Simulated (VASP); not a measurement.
Wanted: the native input for a VASP 6.6.1 run.

* Task: relaxation of cell and atoms
* Functional: PBE
* Potentials or basis: VASP PAW PBE potentials, release 64 (Mg, Zn, O)
* Cutoff: 520 eV
* k mesh: 6 × 6 × 6
* Occupations: gaussian, width 0.03 eV
* Spin: no spin polarisation
* Further INCAR settings: ALGO = Normal; EDIFF = 1e-06; IBRION = 2; EDIFFG = -0.01; NSW = 90; ISIF = 3

The structure of Mg2ZnO3 lies in POSCAR:

```
Mg2ZnO3
1.0
    2.6170001900     -4.5320000000      0.0000000000
    2.6170001900      4.5320000000      0.0000000000
   -1.7441190900      0.0000000000      4.9226668200
Mg Zn O
4 2 6
Direct
    0.0000000000      0.0000000000      0.5000000000
    0.3317519900      0.6682480100      0.5000000000
    0.6682480100      0.3317519900      0.5000000000
    0.5000000000      0.5000000000      0.0000000000
    0.1660414800      0.8339585200      0.0000000000
    0.8339585200      0.1660414800      0.0000000000
    0.9141653100      0.5858334500      0.2562982500
    0.4141665500      0.0858346900      0.7437017500
    0.5858334500      0.9141653100      0.2562982500
    0.0858346900      0.4141665500      0.7437017500
    0.2569998200      0.2569998200      0.2560922400
    0.7430001800      0.7430001800      0.7439077600
```

The cell was built by a generator and needn't be a form met in nature.

One way to write it, as run:

INCAR

```
PREC     = Accurate       # precision mode
ENCUT    = 520            # plane-wave cutoff, eV
EDIFF    = 1E-6           # SCF threshold, eV
ISMEAR   = 0              # smearing method
SIGMA    = 0.03           # smearing width, eV
LREAL    = False          # projectors in reciprocal space
LASPH    = True           # aspherical terms in the spheres
NELM     = 120            # most SCF steps
ALGO     = Normal         # electronic algorithm
ISIF     = 3              # what is computed and relaxed
LWAVE    = False          # write WAVECAR
LCHARG   = False          # write CHGCAR
GGA      = PE             # functional
IBRION   = 2              # ionic algorithm
NSW      = 90             # ionic steps
EDIFFG   = -0.01          # ionic threshold
KPAR     = 4
```

KPOINTS

```
Automatic mesh
0
Gamma
  6 6 6
```

Potentials or basis: VASP PAW PBE potentials, release 64 (Mg, Zn, O).

Run with:

```console
$ cat potpaw_PBE.64/Mg/POTCAR potpaw_PBE.64/Zn/POTCAR potpaw_PBE.64/O/POTCAR > POTCAR
$ mpirun -np 4 vasp_std > vasp.out
```

Results of the run:

```
Relaxed volume                         : 9.78 Å³/atom
Relaxed cell                           : a = 5.242 Å, b = 5.242 Å, c = 5.234 Å, α = 99.63°, β = 99.63°, γ = 119.98°
Space group after relaxing (to 0.05 Å) : C2/m (No. 12)
Energy gained by relaxing              : 0.2 meV/atom
Ionic steps                            : 10
Pressure after relaxing                : 0.0 GPa
Largest force after relaxing           : 0.004 eV/Å
Band gap on the k mesh                 : 2.85 eV, indirect (least direct gap 3.18 eV)
```

Wall time 14 min on 4 MPI ranks on Intel(R) Xeon(R) Platinum 8375C CPU @ 2.90GHz (Ice Lake), with other jobs on the host, peak memory 0.44 GiB a rank.
